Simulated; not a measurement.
Trial structure of VTe8Mo3, not yet relaxed:

```
V Te Mo
1.0
     3.64429    0.00000    0.00000
    -1.82214    3.15605    0.00000
     0.00000    0.00000   29.94163
V Te Mo
1 8 3
Cartesian
  0.0000 2.1040 0.0000
  0.0000 2.1040 5.6563
  0.0000 2.1040 20.6271
  1.8221 1.0520 28.1125
  1.8221 1.0520 13.1417
  1.8221 1.0520 1.8291
  1.8221 1.0520 16.7999
  0.0000 2.1040 9.3145
  0.0000 2.1040 24.2853
  0.0000 2.1040 14.9708
  1.8221 1.0520 7.4854
  1.8221 1.0520 22.4562
```

All numbers below come from DFT PBE, scalar-relativistic, plane waves, PAW. Settings: cutoff 420 eV, Γ-centred mesh 6×6×1 on the computed 12-atom cell, Gaussian smearing of 0.10 eV; collinear spin from starting moments 2.0 0.0 0.0 0.0 0.0 0.0 0.0 0.0 0.0 0.0 0.0 0.0 μB.

Energies over the elements count from the elements' standard structures at the same level, with no fitted energy shifts.

Q: What does a single point on this coarse mesh give?

A: The pressure is -4.2 GPa (the mean over three directions, positive in compression), the largest force is 0.86 eV/Å, and the energy is −0.25 eV/atom against the elements. The shortest distance is 2.79 Å.

Q: Is it a good guess?

A: A good one: relaxing gains under 0.03 eV/atom in 14 ionic steps and ends at −0.277 eV/atom on the finer mesh. The symmetry stays P-6m2 (No. 187). The volume per atom shrinks by 2.7 %, from 28.7 to 27.9 Å³. The shortest distance goes from 2.79 Å (Te–Mo and V–Te) to 2.71 Å (V–Te). Conventional cell: a = 3.567 Å, c = 30.392 Å. Around V lie 6 Te at 2.71 Å; Te on its first site has 3 Mo at 2.74 Å; Mo on a site of symmetry -6m2 has 6 Te at 2.74 Å; 4 more sites not described.

The last run used collinear spin, a 12×12×2 mesh (in the run's order of axes) for its 12-atom cell and Gaussian smearing of 0.10 eV. Weakly bound directions are ill-defined at this level, which has no dispersion term. These runs have no spin–orbit coupling, which can matter for Te. The reference form of Te is held partly by dispersion forces, which this level lacks. Another magnetic order may lie lower. The relaxation can't lower the symmetry of the start, and the grade says only how near the guess is to its own end. Symmetry constrained the relaxation, so the result can be a saddle point.

Wall times with 12 atoms in the input, where recorded: PBE single point, 72 s; PBE cell relaxation (3 runs), 4.1 to 19 min each. They ran on 4 threads of Intel Xeon at 2.5 GHz (Skylake/Cascade Lake). Launch command: `dft run input.yaml --threads 4 --pin off --max-ram 8192MiB --backend cpu --events-out ev --progress --plain --runs-dir out`. Each time covers all that its run computed. The hosts were shared, and the program was a development build.
